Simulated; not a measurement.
System: Gd$_{2}$O$_{3}$, 5 atoms in the cell.

```xyz
5
Lattice="3.7400 0.0000 0.0000 -1.8700 3.2389 0.0000 0.0000 0.0000 5.8800" Properties=species:S:1:pos:R:3 pbc="T T T"
Gd    0.0000    2.1593    1.4700
Gd    1.8700    1.0796    4.4100
O     0.0000    0.0000    0.0000
O     0.0000    2.1593    3.7926
O     1.8700    1.0796    2.0874
```

The calculation used PBE, plane waves, PAW datasets (generated soft set 1) (development build).

Cutoff 420 eV; k-mesh 5×5×3 Γ-centred; fixed occupations; starting moments Gd1 7, Gd2 -7 μB; no spin–orbit coupling.

As given, the pressure is 1.94 GPa.

```
atom  Fx (eV/Å)  Fy (eV/Å)  Fz (eV/Å)  moment (μB)
 Gd1      0.000      0.000     -0.222         6.77
 Gd2      0.000      0.000      0.222        -6.77
  O3      0.000      0.000      0.000         0.00
  O4      0.000      0.000      0.034         0.00
  O5      0.000      0.000     -0.034         0.00
```
Site moments are counted near each atom and needn't add up to the net moment.

Problem. The cell is scaled to 98 % of its volume at fixed fractional coordinates. What happens?

Solution. The pressure increases by 3.27 GPa to 5.21 GPa, a clamped-ion bulk modulus of about 162 GPa at this volume, and the free energy changes by +6.3 meV/atom.

```tsv
atom	Fx (eV/Å)	Fy (eV/Å)	Fz (eV/Å)	moment (μB)
Gd1	0.000	0.000	-0.383	6.76
Gd2	0.000	0.000	0.383	-6.76
O3	0.000	0.000	0.000	0.00
O4	0.000	0.000	0.016	0.00
O5	0.000	0.000	-0.016	0.00
```
Site moments are counted near each atom and needn't add up to the net moment.

The stress includes the program's correction for the finite plane-wave basis.

The cell is a model and need not be the structure known for this compound. With an open f shell the self-consistent state may not be the lowest one.
